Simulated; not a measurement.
## LaBr3 in the BiF3-type structure

Method: PBE, scalar-relativistic; no spin polarisation; PAW, 420 eV, 8×8×8 k-mesh, Gaussian smearing of 0.05 eV; PAW files: the program's generated set soft_2.

```cif
data_structure
_symmetry_space_group_name_H-M 'Fm-3m'
_symmetry_Int_Tables_number 225
_cell_length_a 7.5829
_cell_length_b 7.5829
_cell_length_c 7.5829
_cell_angle_alpha 90.000
_cell_angle_beta 90.000
_cell_angle_gamma 90.000
_cell_volume 436.03
loop_
_atom_site_label
_atom_site_type_symbol
_atom_site_symmetry_multiplicity
_atom_site_Wyckoff_symbol
_atom_site_fract_x
_atom_site_fract_y
_atom_site_fract_z
_atom_site_occupancy
La1 La 4 a 0.00000 0.00000 0.00000 1
Br1 Br 4 b 0.50000 0.00000 0.00000 1
Br2 Br 8 c 0.25000 0.75000 0.75000 1
```

The start was a prototype's sites filled with these elements. The Crystallography Open Database lists the compound in space group P63/m, so this is a trial structure.

Question: Which orbitals make up the states within about 0.6 eV of each band edge?

Answer: Valence edge: Br 4p 91 %. Conduction edge: La 4f 97 %. Shares are among the projected shells; the gap is 1.79 eV.

Density of states (tetrahedra, averaged over 0.5 eV; states/eV per cell of 4 atoms; energy in eV from the Fermi level; projections on Löwdin-orthogonalised atomic orbitals, summed over sites):

```
    E  total  Br 4p  La 4f  La 5d  Br 4s  La 6s
-5.10    1.8    1.5    0.0    0.1    0.0    0.2
-4.60    5.9    5.1    0.0    0.6    0.0    0.1
-4.10    4.3    3.7    0.0    0.4    0.1    0.1
-3.60    3.5    3.0    0.0    0.3    0.0    0.0
-3.10    4.9    4.3    0.1    0.3    0.1    0.1
-2.60    3.6    3.3    0.1    0.2    0.0    0.0
-2.10    0.7    0.6    0.0    0.0    0.0    0.0
-1.60    3.7    3.3    0.0    0.3    0.0    0.0
-1.10    7.6    6.9    0.2    0.4    0.0    0.0
-0.60    0.0    0.0    0.0    0.0    0.0    0.0
-0.10    0.0    0.0    0.0    0.0    0.0    0.0
 0.40    0.0    0.0    0.0    0.0    0.0    0.0
 0.90   26.8    0.3   26.2    0.2    0.0    0.0
 1.40    1.5    0.1    1.2    0.2    0.0    0.0
 1.90    1.5    0.1    0.0    1.3    0.0    0.0
 2.40    5.7    0.4    0.0    4.9    0.2    0.1
 2.90    5.3    0.7    0.0    4.3    0.1    0.0
 3.40    4.7    0.9    0.0    3.6    0.1    0.0
 3.90    2.4    0.5    0.0    1.7    0.0    0.1
```

Formal charges La³⁺, Br⁻ balance and leave closed shells on every ion, so a band insulator is expected, and the gap is 1.79 eV.

The gap runs from the anion's p states to empty La levels; semilocal functionals put empty 4f levels too low, so in the real crystal the edge is more likely La 5d.

Semilocal functionals underestimate band gaps, commonly by a third or more. No spin–orbit coupling, a notable omission for heavy elements. A displaced or strained copy of the relaxed cell lay 0.6 meV/atom lower, so the structure isn't a true minimum at this level.

Of two timed runs behind this (PBE single point; inputs of 4 atoms), the shorter took 6.6 s of wall time and the longer 15 s, on 2 threads of Arm Neoverse V2. Launch command: `dft run input.yaml --threads 2 --pin off --max-ram 2662MiB --backend cpu --events-out ev --progress --plain --runs-dir out`. The hosts were shared with other jobs. The program was a development build.
